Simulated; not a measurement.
**ZrO2 (fluorite): response to moved atoms and strain**

Aim: move atoms of ZrO2 (fluorite) or strain its cell, and read the forces, the stress and the rise in energy.

Program: an electronic-structure code. Level of theory: DFT PBE, scalar-relativistic, plane waves, PAW. These are calculated values, not measurements.

4 further runs of the same task are left out: 3 that didn't finish, 1 set aside as unsound or not needed. Runs told in other sessions of the task aren't counted.

## 1. The starting structure

Symmetry: Fm-3m, No. 225, cubic system. Conventional cell: a = 5.116 Å, b = 5.116 Å, c = 5.116 Å, α = 90.00°, β = 90.00°, γ = 90.00°. Around Zr (site symmetry m-3m) lie 8 O at 2.22 Å. Around O (site symmetry -43m) lie 4 Zr at 2.22 Å.

Coordinates:

```xyz
3
Lattice="0.0000 2.5579 2.5579 2.5579 0.0000 2.5579 2.5579 2.5579 0.0000" Properties=species:S:1:pos:R:3 pbc="T T T"
Zr    0.0000    0.0000    0.0000
O     1.2790    1.2790    1.2790
O     3.8369    3.8369    3.8369
```

This cell comes from an earlier session at PBE: 11.157 Å³/atom at 0.01 GPa, on a 12×12×12 mesh.

The changes: atom 1 (Zr) moved 0.05 Å along x; atom 2 (O) moved 0.05 Å along z; strain e6 = +0.02, atoms carried along; strain e6 = +0.03, atoms carried along; all atoms moved at random (σ = 0.03 Å), cell strained at random (1 %); all atoms moved at random (σ = 0.03 Å), cell strained at random (1 %).

## 2. Atom 1 (Zr) moved 0.05 Å along x

The input, input.yaml:

```yaml
crystal:
  lattice:
    - [0.0, 2.5579054395, 2.5579054395]
    - [2.5579054395, 0.0, 2.5579054395]
    - [2.5579054395, 2.5579054395, 0.0]
  atoms:
    - { symbol: Zr, position: [-0.0097736217, 0.0097736217, 0.0097736217] }
    - { symbol: O, position: [0.25, 0.25, 0.25] }
    - { symbol: O, position: [0.75, 0.75, 0.75] }
basis:
  ecutwfc: 420
  ecutrho_ratio: 4
kpoints:
  mp_grid: { grid: [12, 12, 12] }
hamiltonian:
  xc: pbe
scf:
  occupations: { method: gaussian, width: 0.05 }
output:
  forces: true
  stress: true
  eigenvalues: true
  write_density: true
  write_potential: true
  elf: true
  volumetric_format: npy
```

Started as:

```sh
> dft run input.yaml --threads 2 --pin off --max-ram 2662MiB --backend cpu --events-out ev --progress --plain --runs-dir out
```

What it wrote, cut to the lines that bear on the results:

```text
Warning: RAYON_NUM_THREADS=2 ignored (pool sized by the plan → 2); use --threads N
[...]
Pseudopotentials: kind: paw
Pseudopotential: Zr, paw, valence charge 12, recommended cutoff 420 eV (normal), Zr.paw
Pseudopotential: O, paw, valence charge 6, recommended cutoff 420 eV (normal), O.paw
Functional definition: PBE
[...]
Crystal: 3 atoms, lattice volume = 33.472 Å³
Basis set: ecut = 420 eV, 645 PW (Γ), exchange–correlation on 50×50×50 points (8 copies of the dense FFT grid, shifted against one another)
Bands: 16, of which v1, the nominal top of the filled ones, is band 12 counted from 1 (11 counted from 0)
Symmetry: 8 space group operations
Space group: I4mm (ITA 107), of the structure as read, at distance tolerance 3.2e-5 Å
k-points: 163 of 1728 (time reversal used)
[...]
SCF iter   1: F=—  HF=-5323.815030 eV  |F-HF|=—  |Δ(HF+E_count)|=         —  Δρ=2.21e-3  dr2=1.10e-3  ethr=1.77e-3  ⟨swp⟩=5.6  Hψ=12067  notcnv=0
[...]
SCF iter   6: F=-5323.815014 eV  HF=-5323.815014 eV  |F-HF|=3.78e-9  |Δ(HF+E_count)|=   8.66e-8  Δρ=4.82e-6  dr2=1.82e-9  ethr=1.01e-10  ⟨swp⟩=5.7  Hψ=15068  notcnv=0
[...]
SCF converged after 6 iterations
Free energy (F): -5323.815014 eV
[...]
E sigma→0 (E₀):  -5323.815014 eV
Fermi energy:    13.571122 eV
[...]
--- Forces (eV/Å), atoms counted from 1 ---
  atom   1  Zr    -0.21557483    -0.00000000     0.00000000
  atom   2  O      0.10779083    -0.00000000     0.00000000
  atom   3  O      0.10779083    -0.00000000     0.00000000
[...]
--- Stress (GPa, compression-positive) ---
        0.252058       0.000000       0.000000
        0.000000       0.260356       0.000000
        0.000000       0.000000       0.260356
  P = ⅓ Tr σ = 0.2576 GPa (2.576 kbar)
--- Band table (eV; the first three rows and the last of 163) ---
  k-point 0: bands = ["-36.2407", "-14.0609", "-14.0598", "-14.0598", "-6.2179", "-3.7241", "6.7652", "6.7652", "6.7687", "11.3407", "11.3736", "11.3736", "15.2254", "15.2804", "18.3673", "21.0767"]
[...]
```

Run time: 5 s. Hardware: 2 threads of Arm Neoverse V1, shared host; peak memory 0.38 GiB.

In short: volume 11.157 Å³/atom, pressure 0.26 GPa, mesh gap 3.31 eV.

Forces on the atoms, as numbers:

| atom | x (eV/Å) | y (eV/Å) | z (eV/Å) |
| --- | --- | --- | --- |
| Zr1 | -0.216 | 0.000 | 0.000 |
| O2 | 0.108 | 0.000 | 0.000 |
| O3 | 0.108 | 0.000 | 0.000 |

The maps below are laid out on this run's own conventional cell (a, b, c = 3.617, 3.617, 5.116 Å).

Density in a lattice plane of the grid's cell (edges 3.62 and 5.12 Å, at 0.000 of the third edge), which holds Zr and O.

Values in e/Å³, 12 rows by 8 columns:
```
3.79 2.58 0.58 0.47 0.66 0.47 0.58 2.58
0.88 0.55 0.48 1.93 4.08 1.93 0.48 0.55
0.11 0.14 0.51 3.65 7.43 3.65 0.51 0.14
0.05 0.08 0.31 1.82 4.09 1.83 0.31 0.08
0.03 0.04 0.13 0.40 0.67 0.40 0.13 0.04
0.02 0.03 0.07 0.15 0.20 0.15 0.07 0.03
0.03 0.04 0.13 0.39 0.66 0.39 0.13 0.04
0.05 0.08 0.32 1.83 4.08 1.82 0.32 0.08
0.16 0.18 0.53 3.66 7.43 3.65 0.53 0.17
1.46 0.86 0.53 1.95 4.08 1.95 0.53 0.86
4.03 3.09 0.69 0.48 0.67 0.49 0.69 3.09
2.67 3.83 0.86 0.21 0.20 0.21 0.86 3.83
```
Columns run along the first of these edges and rows up along the second, over one cell in 8 and 12 even steps from the bottom left corner. Atoms in the plane (fractional): Zr at (0.00, 0.01), O at (0.50, 0.25), O at (0.50, 0.75).

ELF in the same plane.

Ten even steps from ' ' (0.01) to '@' (0.82):
```
++##@@@@==..::--==--::..==%%@@##
@@@@@@**::--**%%%%%%**--::**@@@@
%%##==::--##@@@@@@@@@@##--::==##
::....::**@@@@%%**%%@@@@**::....
      --##@@@@**--**@@@@##--    
    ..--##@@@@##**##@@@@##--..  
      --**%%@@@@@@@@@@%%**--    
      ..==**##%%%%%%##**==..    
        ..::----==----::..      
                                
        ..::----==----::..      
      ..==**##%%%%%%##**==..    
      --**%%@@@@@@@@@@%%**--    
      --##@@@@##**##@@@@##--    
      ::##@@@@**--**@@@@##::    
==--::..++@@@@%%**%%@@@@++..::--
@@@@##--::##@@@@@@@@@@##::--**@@
%%@@@@##::--**%%%%%%**----##@@@@
::++@@@@==..::--==--::..==@@@@++
  --%%@@++..          ..++@@%%--
```
Columns run along the first of these edges and rows up along the second, over one cell in 16 and 20 even steps from the bottom left corner. Atoms in the plane (fractional): Zr at (0.00, 0.01), O at (0.50, 0.25), O at (0.50, 0.75).

Both are smooth fields of the valence electrons: close to the nuclei they are not physical.

Maxima of ELF outside the ion cores: 0.84 in the shell around O, 0.6 Å from O.

## 3. Atom 2 (O) moved 0.05 Å along z

The input, input.yaml:

```yaml
crystal:
  lattice:
    - [0.0, 2.5579054395, 2.5579054395]
    - [2.5579054395, 0.0, 2.5579054395]
    - [2.5579054395, 2.5579054395, 0.0]
  atoms:
    - { symbol: Zr, position: [0.0, 0.0, 0.0] }
    - { symbol: O, position: [0.2597736217, 0.2597736217, 0.2402263783] }
    - { symbol: O, position: [0.75, 0.75, 0.75] }
basis:
  ecutwfc: 420
  ecutrho_ratio: 4
kpoints:
  mp_grid: { grid: [12, 12, 12] }
hamiltonian:
  xc: pbe
scf:
  occupations: { method: gaussian, width: 0.05 }
output:
  forces: true
  stress: true
  eigenvalues: true
```

Started as:

```sh
> dft run input.yaml --threads 2 --pin off --max-ram 2662MiB --backend cpu --events-out ev --progress --plain --runs-dir out
```

What it wrote, cut to the lines that bear on the results:

```text
Warning: RAYON_NUM_THREADS=2 ignored (pool sized by the plan → 2); use --threads N
[...]
[... 4 set-up lines as earlier in the session ...]
[...]
Crystal: 3 atoms, lattice volume = 33.472 Å³
Basis set: ecut = 420 eV, 645 PW (Γ), exchange–correlation on 50×50×50 points (8 copies of the dense FFT grid, shifted against one another)
Bands: 16, of which v1, the nominal top of the filled ones, is band 12 counted from 1 (11 counted from 0)
Symmetry: 4 space group operations
Space group: Imm2 (ITA 44), of the structure as read, at distance tolerance 3.2e-5 Å
k-points: 280 of 1728 (time reversal used)
[...]
SCF iter   1: F=—  HF=-5323.808016 eV  |F-HF|=—  |Δ(HF+E_count)|=         —  Δρ=2.22e-3  dr2=1.16e-3  ethr=1.77e-3  ⟨swp⟩=5.7  Hψ=20677  notcnv=0
[...]
SCF iter   6: F=-5323.807937 eV  HF=-5323.807937 eV  |F-HF|=1.68e-9  |Δ(HF+E_count)|=   3.05e-8  Δρ=1.21e-5  dr2=2.27e-8  ethr=4.17e-10  ⟨swp⟩=4.5  Hψ=15901  notcnv=0
[...]
SCF converged after 6 iterations
Free energy (F): -5323.807937 eV
[...]
E sigma→0 (E₀):  -5323.807937 eV
Fermi energy:    13.567441 eV
[...]
--- Forces (eV/Å), atoms counted from 1 ---
  atom   1  Zr    -0.00000000     0.00000000     0.10513409
  atom   2  O      0.00000000    -0.00000000    -0.49637423
  atom   3  O     -0.00000000     0.00000000     0.39123037
[...]
--- Stress (GPa, compression-positive) ---
        0.123089      -1.455855       0.000000
       -1.455855       0.123089       0.000000
       -0.000000       0.000000       0.334335
  P = ⅓ Tr σ = 0.1935 GPa (1.935 kbar)
--- Band table (eV; the first three rows and the last of 280) ---
  k-point 0: bands = ["-36.2439", "-14.0631", "-14.0623", "-14.0609", "-6.2205", "-3.7135", "6.7094", "6.7599", "6.8222", "11.3413", "11.3782", "11.4094", "15.2246", "15.2375", "18.3602", "20.9395"]
[...]
```

Run time: 5.8 s. Hardware: 2 threads of Arm Neoverse V1, shared host; peak memory 0.43 GiB.

This gives: volume 11.157 Å³/atom, pressure 0.19 GPa, mesh gap 3.31 eV.

Forces on the atoms, as numbers:

| atom | x (eV/Å) | y (eV/Å) | z (eV/Å) |
| --- | --- | --- | --- |
| Zr1 | 0.000 | 0.000 | 0.105 |
| O2 | 0.000 | 0.000 | -0.496 |
| O3 | 0.000 | 0.000 | 0.391 |

## 4. Strain e6 = +0.02, atoms carried along

The input, input.yaml:

```yaml
crystal:
  lattice:
    - [0.0255790544, 2.5579054395, 2.5579054395]
    - [2.5579054395, 0.0255790544, 2.5579054395]
    - [2.5834844939, 2.5834844939, 0.0]
  atoms:
    - { symbol: Zr, position: [0.0, 0.0, 0.0] }
    - { symbol: O, position: [0.25, 0.25, 0.25] }
    - { symbol: O, position: [0.75, 0.75, 0.75] }
basis:
  ecutwfc: 420
  ecutrho_ratio: 4
kpoints:
  mp_grid: { grid: [12, 12, 12] }
hamiltonian:
  xc: pbe
scf:
  occupations: { method: gaussian, width: 0.05 }
output:
  forces: true
  stress: true
  eigenvalues: true
```

Started as:

```sh
> dft run input.yaml --threads 2 --pin off --max-ram 2662MiB --backend cpu --events-out ev --progress --plain --runs-dir out
```

What it wrote, cut to the lines that bear on the results:

```text
Warning: RAYON_NUM_THREADS=2 ignored (pool sized by the plan → 2); use --threads N
[...]
[... 4 set-up lines as earlier in the session ...]
[...]
Crystal: 3 atoms, lattice volume = 33.469 Å³
Basis set: ecut = 420 eV, 643 PW (Γ), exchange–correlation on 50×50×50 points (8 copies of the dense FFT grid, shifted against one another)
Bands: 16, of which v1, the nominal top of the filled ones, is band 12 counted from 1 (11 counted from 0)
[... 1 set-up line as earlier in the session ...]
Space group: Immm (ITA 71), of the structure as read, at distance tolerance 3.2e-5 Å
k-points: 280 of 1728
[...]
SCF iter   1: F=—  HF=-5323.816982 eV  |F-HF|=—  |Δ(HF+E_count)|=         —  Δρ=2.18e-3  dr2=1.11e-3  ethr=1.77e-3  ⟨swp⟩=5.7  Hψ=20731  notcnv=0
[...]
SCF iter   6: F=-5323.816893 eV  HF=-5323.816893 eV  |F-HF|=9.14e-10  |Δ(HF+E_count)|=   5.94e-8  Δρ=2.63e-6  dr2=1.56e-9  ethr=8.35e-11  ⟨swp⟩=2.0  Hψ=15765  notcnv=0
[...]
SCF converged after 6 iterations
Free energy (F): -5323.816893 eV
[...]
E sigma→0 (E₀):  -5323.816893 eV
Fermi energy:    13.566349 eV
[...]
--- Forces (eV/Å), atoms counted from 1 ---
  atom   1  Zr     0.00000000    -0.00000000    -0.00000000
  atom   2  O     -0.00000000    -0.00000000    -0.12147863
  atom   3  O      0.00000000     0.00000000     0.12147863
[...]
--- Stress (GPa, compression-positive) ---
        0.121164      -1.628005      -0.000000
       -1.628005       0.121164      -0.000000
       -0.000000      -0.000000       0.102918
  P = ⅓ Tr σ = 0.1151 GPa (1.151 kbar)
--- Band table (eV; the first three rows and the last of 280) ---
  k-point 0: bands = ["-36.2441", "-14.0641", "-14.0623", "-14.0584", "-6.2181", "-3.7121", "6.7477", "6.7619", "6.7794", "11.3690", "11.3792", "11.3916", "15.2258", "15.2284", "18.3746", "20.9902"]
[...]
```

Wall time 3.6 s (2 threads of Arm Neoverse V1, shared host); peak memory 0.4 GiB.

In short: volume 11.156 Å³/atom, pressure 0.12 GPa, mesh gap 3.32 eV.

Forces on the atoms, as numbers:

| atom | x (eV/Å) | y (eV/Å) | z (eV/Å) |
| --- | --- | --- | --- |
| O2 | 0.000 | 0.000 | -0.121 |
| O3 | 0.000 | 0.000 | 0.121 |

## 5. Strain e6 = +0.03, atoms carried along

input.yaml: that of step 4 with these lines changed.

```diff
@@ -2,5 +2,5 @@
   lattice:
-    - [0.0255790544, 2.5579054395, 2.5579054395]
-    - [2.5579054395, 0.0255790544, 2.5579054395]
-    - [2.5834844939, 2.5834844939, 0.0]
+    - [0.0383685816, 2.5579054395, 2.5579054395]
+    - [2.5579054395, 0.0383685816, 2.5579054395]
+    - [2.5962740211, 2.5962740211, 0.0]
   atoms:
```

Started as:

```sh
> dft run input.yaml --threads 2 --pin off --max-ram 2662MiB --backend cpu --events-out ev --progress --plain --runs-dir out
```

What it wrote, cut to the lines that bear on the results:

```text
Warning: RAYON_NUM_THREADS=2 ignored (pool sized by the plan → 2); use --threads N
[...]
[... 4 set-up lines as earlier in the session ...]
[...]
Crystal: 3 atoms, lattice volume = 33.465 Å³
Basis set: ecut = 420 eV, 651 PW (Γ), exchange–correlation on 50×50×50 points (8 copies of the dense FFT grid, shifted against one another)
Bands: 16, of which v1, the nominal top of the filled ones, is band 12 counted from 1 (11 counted from 0)
[... 2 set-up lines as earlier in the session ...]
k-points: 280 of 1728
[...]
SCF iter   1: F=—  HF=-5323.812671 eV  |F-HF|=—  |Δ(HF+E_count)|=         —  Δρ=2.17e-3  dr2=1.10e-3  ethr=1.77e-3  ⟨swp⟩=5.7  Hψ=20788  notcnv=0
[...]
SCF iter   6: F=-5323.812635 eV  HF=-5323.812635 eV  |F-HF|=6.18e-10  |Δ(HF+E_count)|=   6.06e-8  Δρ=2.31e-6  dr2=1.17e-9  ethr=7.35e-11  ⟨swp⟩=2.0  Hψ=15562  notcnv=0
[...]
SCF converged after 6 iterations
Free energy (F): -5323.812635 eV
[...]
E sigma→0 (E₀):  -5323.812635 eV
Fermi energy:    13.567114 eV
[...]
--- Forces (eV/Å), atoms counted from 1 ---
  atom   1  Zr     0.00000000    -0.00000000     0.00000000
  atom   2  O      0.00000000     0.00000000    -0.18237679
  atom   3  O     -0.00000000    -0.00000000     0.18237679
[...]
--- Stress (GPa, compression-positive) ---
        0.265159      -2.449363      -0.000000
       -2.449363       0.265159       0.000000
       -0.000000       0.000000       0.223090
  P = ⅓ Tr σ = 0.2511 GPa (2.511 kbar)
--- Band table (eV; the first three rows and the last of 280) ---
  k-point 0: bands = ["-36.2408", "-14.0625", "-14.0605", "-14.0539", "-6.2179", "-3.7104", "6.7395", "6.7604", "6.7878", "11.3644", "11.3791", "11.3984", "15.2279", "15.2337", "18.3750", "20.9439"]
[...]
```

It took 3.6 s on 2 threads of Arm Neoverse V1, shared host; peak memory 0.4 GiB.

In short: volume 11.155 Å³/atom, pressure 0.25 GPa, mesh gap 3.32 eV.

Forces on the atoms, as numbers:

| atom | x (eV/Å) | y (eV/Å) | z (eV/Å) |
| --- | --- | --- | --- |
| O2 | 0.000 | 0.000 | -0.182 |
| O3 | 0.000 | 0.000 | 0.182 |

## 6. All atoms moved at random (σ = 0.03 Å), cell strained at random (1 %)

The input, input.yaml:

```yaml
crystal:
  lattice:
    - [0.0007833995, 2.5508491461, 2.5318306113]
    - [2.5582974056, 0.0259179775, 2.5066960333]
    - [2.6090307808, 2.5764479434, -0.0248153978]
  atoms:
    - { symbol: Zr, position: [0.0038874713, 0.0154830801, -0.0141412247] }
    - { symbol: O, position: [0.2469107442, 0.2432565071, 0.2550110194] }
    - { symbol: O, position: [0.7492017845, 0.7412604128, 0.7591302052] }
basis:
  ecutwfc: 420
  ecutrho_ratio: 4
kpoints:
  mp_grid: { grid: [12, 12, 12] }
hamiltonian:
  xc: pbe
scf:
  occupations: { method: gaussian, width: 0.05 }
output:
  forces: true
  stress: true
  eigenvalues: true
```

Started as:

```sh
> dft run input.yaml --threads 2 --pin off --max-ram 2662MiB --backend cpu --events-out ev --progress --plain --runs-dir out
```

What it wrote, cut to the lines that bear on the results:

```text
Warning: RAYON_NUM_THREADS=2 ignored (pool sized by the plan → 2); use --threads N
[...]
[... 4 set-up lines as earlier in the session ...]
[...]
Crystal: 3 atoms, lattice volume = 33.356 Å³
Basis set: ecut = 420 eV, 641 PW (Γ), exchange–correlation on 50×48×50 points (8 copies of the dense FFT grid, shifted against one another)
Bands: 16, of which v1, the nominal top of the filled ones, is band 12 counted from 1 (11 counted from 0)
Symmetry: 1 space group operations
Space group: P1 (ITA 1), of the structure as read, at distance tolerance 3.2e-5 Å
k-points: 868 of 1728 (time reversal used)
[...]
SCF iter   1: F=—  HF=-5323.784402 eV  |F-HF|=—  |Δ(HF+E_count)|=         —  Δρ=2.23e-3  dr2=9.98e-4  ethr=1.77e-3  ⟨swp⟩=5.7  Hψ=64324  notcnv=0
[...]
SCF iter   6: F=-5323.784435 eV  HF=-5323.784435 eV  |F-HF|=1.11e-9  |Δ(HF+E_count)|=   1.88e-7  Δρ=7.47e-6  dr2=9.97e-9  ethr=2.14e-10  ⟨swp⟩=2.4  Hψ=50981  notcnv=0
[...]
SCF converged after 6 iterations
Free energy (F): -5323.784435 eV
[...]
E sigma→0 (E₀):  -5323.784435 eV
Fermi energy:    13.639425 eV
[...]
--- Forces (eV/Å), atoms counted from 1 ---
  atom   1  Zr    -0.11979517     0.18643743    -0.35274270
  atom   2  O      0.03202176     0.18845752     0.04677286
  atom   3  O      0.08777243    -0.37490719     0.30598541
[...]
--- Stress (GPa, compression-positive) ---
       -2.843847      -1.745800       2.193538
       -1.745800       2.576651      -0.450100
        2.193538      -0.450100       5.646990
  P = ⅓ Tr σ = 1.7933 GPa (17.933 kbar)
--- Band table (eV; the first three rows and the last of 868) ---
  k-point 0: bands = ["-36.1559", "-13.9929", "-13.9773", "-13.9756", "-6.1805", "-3.6865", "6.7794", "6.8123", "6.8306", "11.2816", "11.4125", "11.4720", "15.2407", "15.4946", "18.4379", "20.9770"]
[...]
```

Run time: 20 s. Hardware: 2 threads of Arm Neoverse V1, shared host; peak memory 0.73 GiB.

Read off: volume 11.119 Å³/atom, pressure 1.79 GPa, gap on the mesh 3.20 eV.

Forces on the atoms, as numbers:

| atom | x (eV/Å) | y (eV/Å) | z (eV/Å) |
| --- | --- | --- | --- |
| Zr1 | -0.120 | 0.186 | -0.353 |
| O2 | 0.032 | 0.188 | 0.047 |
| O3 | 0.088 | -0.375 | 0.306 |

## 7. All atoms moved at random (σ = 0.03 Å), cell strained at random (1 %)

The input, input.yaml:

```yaml
crystal:
  lattice:
    - [-0.0073574463, 2.5267476492, 2.5750917166]
    - [2.5350763142, 0.0239025804, 2.5438316899]
    - [2.5598272566, 2.5202385649, -0.0008483621]
  atoms:
    - { symbol: Zr, position: [0.0004477316, -0.0032955031, 0.0223078742] }
    - { symbol: O, position: [0.2573464842, 0.2535445956, 0.2454954424] }
    - { symbol: O, position: [0.7422057842, 0.7497509075, 0.7321966834] }
basis:
  ecutwfc: 420
  ecutrho_ratio: 4
kpoints:
  mp_grid: { grid: [12, 12, 12] }
hamiltonian:
  xc: pbe
scf:
  occupations: { method: gaussian, width: 0.05 }
output:
  forces: true
  stress: true
  eigenvalues: true
```

Started as:

```sh
> dft run input.yaml --threads 2 --pin off --max-ram 2662MiB --backend cpu --events-out ev --progress --plain --runs-dir out
```

What it wrote, cut to the lines that bear on the results:

```text
Warning: RAYON_NUM_THREADS=2 ignored (pool sized by the plan → 2); use --threads N
[...]
[... 4 set-up lines as earlier in the session ...]
[...]
Crystal: 3 atoms, lattice volume = 32.801 Å³
Basis set: ecut = 420 eV, 631 PW (Γ), exchange–correlation on 50×50×50 points (8 copies of the dense FFT grid, shifted against one another)
Bands: 16, of which v1, the nominal top of the filled ones, is band 12 counted from 1 (11 counted from 0)
[... 2 set-up lines as earlier in the session ...]
k-points: 868 of 1728 (time reversal used)
[...]
SCF iter   1: F=—  HF=-5323.724604 eV  |F-HF|=—  |Δ(HF+E_count)|=         —  Δρ=2.36e-3  dr2=9.57e-4  ethr=1.77e-3  ⟨swp⟩=5.8  Hψ=64772  notcnv=0
[...]
SCF iter   6: F=-5323.724780 eV  HF=-5323.724780 eV  |F-HF|=7.15e-8  |Δ(HF+E_count)|=   2.87e-8  Δρ=2.08e-5  dr2=4.90e-8  ethr=4.17e-10  ⟨swp⟩=3.2  Hψ=56597  notcnv=0
[...]
SCF converged after 6 iterations
Free energy (F): -5323.724780 eV
[...]
E sigma→0 (E₀):  -5323.724780 eV
Fermi energy:    13.985693 eV
[...]
--- Forces (eV/Å), atoms counted from 1 ---
  atom   1  Zr    -0.32564604    -0.42187452     0.24364902
  atom   2  O     -0.31712928    -0.41128576    -0.45444918
  atom   3  O      0.64276797     0.83315363     0.21081544
[...]
--- Stress (GPa, compression-positive) ---
        5.015792      -1.366944      -1.450272
       -1.366944      11.857156      -2.825183
       -1.450272      -2.825183       3.608535
  P = ⅓ Tr σ = 6.8272 GPa (68.272 kbar)
--- Band table (eV; the first three rows and the last of 868) ---
  k-point 0: bands = ["-35.7865", "-13.6373", "-13.6176", "-13.6095", "-5.9939", "-3.4472", "6.8955", "6.9506", "7.1427", "11.4862", "11.6274", "11.7560", "15.6104", "15.8915", "18.7759", "21.3479"]
[...]
```

It took 19 s on 2 threads of Arm Neoverse V1, shared host; peak memory 0.73 GiB.

In short: volume 10.934 Å³/atom, pressure 6.83 GPa, mesh gap 3.25 eV.

Forces on the atoms, as numbers:

| atom | x (eV/Å) | y (eV/Å) | z (eV/Å) |
| --- | --- | --- | --- |
| Zr1 | -0.326 | -0.422 | 0.244 |
| O2 | -0.317 | -0.411 | -0.454 |
| O3 | 0.643 | 0.833 | 0.211 |

## 8. Results

| change | change of free energy (meV/atom) | largest force (eV/Å) | largest change of stress (GPa) |
| --- | --- | --- | --- |
| atom 1 (Zr) moved 0.05 Å along x | 1.77 | 0.216 | 0.25 |
| atom 2 (O) moved 0.05 Å along z | 4.13 | 0.496 | 1.46 |
| strain e6 = +0.02, atoms carried along | 1.15 | 0.121 | 1.63 |
| strain e6 = +0.03, atoms carried along | 2.57 | 0.182 | 2.45 |
| all atoms moved at random (σ = 0.03 Å), cell strained at random (1 %) | 11.97 | 0.492 | 5.64 |
| all atoms moved at random (σ = 0.03 Å), cell strained at random (1 %) | 31.85 | 1.073 | 11.85 |

Moving atom 1 by 0.05 Å meets a restoring force of 0.216 eV/Å along the move, a force constant of about 4.3 eV/Å². Moving atom 2 by 0.05 Å meets a restoring force of 0.496 eV/Å along the move, a force constant of about 9.9 eV/Å². The strain e6 = +0.02 changes that stress component by -1.63 GPa (compression positive), a ratio of 81 GPa; that is a secant over a finite strain with the atoms carried along, not the elastic constant. The strain e6 = +0.03 changes that stress component by -2.45 GPa (compression positive), a ratio of 82 GPa; that is a secant over a finite strain with the atoms carried along, not the elastic constant. No change lowers the energy by more than 0.5 meV/atom; other distortions weren't tried.
